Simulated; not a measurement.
# Two states of YbFe2

```yaml
crystal:
  lattice:
    - [-0.04659, 3.52786, 3.53072]
    - [3.59222, 0.04478, 3.43934]
    - [3.66230, 3.50657, -0.02530]
  atoms:
    - { symbol: Fe, position: [0.60883, 0.62999, 0.61210] }
    - { symbol: Fe, position: [0.13184, 0.62951, 0.60712] }
    - { symbol: Fe, position: [0.64386, 0.62703, 0.13000] }
    - { symbol: Fe, position: [0.61779, 0.13302, 0.63294] }
    - { symbol: Yb, position: [0.01707, 0.01559, 0.98936] }
    - { symbol: Yb, position: [0.24154, 0.25150, 0.25861] }
```

The numbers come from plane-wave PAW DFT: PBE, with U_eff = 3.36 eV on Yb f (all-electron-ortho-atomic projectors), 420 eV, 4×5×5 (shifted by 0.5, 0.5, 0 steps) k points, fermi-dirac occupations (width 0.1 eV). Nothing was relaxed.

State A: Fe1 up, Fe2 up, Fe3 up, Fe4 up (collinear spin). State B: Fe1 up, Fe2 down, Fe3 up, Fe4 down (collinear spin).

Question: Compare the two self-consistent states.

Answer: State A is lower by 70.6 meV an atom at zero smearing; in free energy at this smearing B lies +67.4 meV an atom from A.

```
state  free energy (meV/atom)  largest moment in a small sphere (μB)  net moment (μB/cell)  gap on mesh (eV)  pressure (GPa)  largest force (eV/Å)
    A                     0.0                                   1.81                  6.81             metal             7.3                  1.00
    B                    67.4                                   1.61                  0.04             metal             6.6                  0.88
```

Origin: a strained cell with displaced atoms, so it need not be a known compound. Caveats: the k mesh is coarse if the cell is a metal.

Of two timed runs behind this (inputs of 6 atoms), the shorter needed 4.2 min of wall time and the longer 4.9 min, on one thread (processor not recorded). The program was a development build.
